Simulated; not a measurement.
# Structures of RbW$_{3}$: which is lowest?

Plane-wave DFT with scalar-relativistic PAW potentials, cutoff 420 eV, Γ-centred meshes chosen by cell and gap, Gaussian smearing with energies taken to zero width. Every cell was relaxed (cell and atoms) in a run of its own, within the symmetry of its start. Functional: PBE.

Relaxed structures (starts from databases or built by putting these elements on another compound's sites):
A. P4/mmm, 4 atoms in the computed cell, a = 5.288 Å, c = 2.726 Å; sites (symmetry × multiplicity) Rb 4/mmm × 1, W 4/mmm × 1 + mmm. × 2; start: built
B. R-3c, 8 atoms in the computed cell, a = 7.037 Å, c = 12.634 Å; sites (symmetry × multiplicity) Rb -3. × 6, W .2 × 18; start: built

Rank them by energy. Could pressure change the order?

| structure | group | E − E(lowest) (meV/atom) | V (Å³/atom) | gap on mesh (eV) |
| --- | --- | --- | --- | --- |
| B | R-3c | 0.0 | 22.57 | 0.00 |
| A | P4/mmm | 112 | 19.06 | 0.00 |

B is lowest, 112 meV/atom under A. A is denser by 3.52 Å³/atom, so pressure favours it: ΔE/ΔV, with ΔE in eV and 1 eV/Å³ = 160.2 GPa, gives about 5 GPa for equal enthalpy if both cells were rigid, a rough figure since the two compress differently. Other structures may lie lower than all of these, and vibrations aren't counted.

Spin-orbit coupling is left out, which matters for the bands of heavy elements.

Cost: of two timed runs behind this (PBE cell relaxation; inputs of 4 to 8 atoms), the shorter took 88 s of wall time and the longer 94 s, on one thread of Arm Neoverse V2. Launch command: `dft run input.yaml --threads 1 --pin off --max-ram 2560MiB --backend cpu --events-out ev --progress --plain --runs-dir out`. The hosts were shared, and the program was a development build.
